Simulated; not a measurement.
Stackings of close-packed layers of CsI (capitals for Cs, lower case for the other element), each relaxed to a stress under 0.05 GPa; energies count from the stacking AcBaCb (Fm-3m). The usual form of this compound is the CsCl type, which is no such stacking.

The calculation used an electronic-structure code, DFT PBEsol, scalar-relativistic, plane waves, PAW.

Cutoff 420 eV, Gaussian smearing of 0.02 eV, energies at zero smearing, symmetry of each start kept, no spin polarisation.

```
           start atoms k mesh excess energy (meV/atom) spacing of like layers (Å) a (Å) gap on the mesh (eV)
            AbAc      4   6×6×3                      19.1                       4.638  5.256                  3.87
            AcBc      4   6×6×3                      12.7                       4.631  5.243                  3.59
        AcBcAbCb      8   6×6×2                       7.1                       4.540  5.312                  3.74
    AcBaCbAbCaBc     12   6×6×1                       5.0                       4.501  5.340                  3.78
  AcBaCbAcBaCaBc     14   6×6×1                       4.3                       4.490  5.348                  3.78
AcBcAbCbAcBcAcBc     16   6×6×1                      10.0                       4.595  5.278                  3.64
```

Spin-orbit coupling is left out, which matters for the bands of heavy elements. An odd mesh misses points on the zone edge, so a gap read on it can be too wide.

The reference crystal is the rock-salt form of CsI, which isn't its usual structure.

Cost: 6 runs of about 19 core-minutes in all, on Intel Xeon Platinum 8488C (Sapphire Rapids) (shared hosts).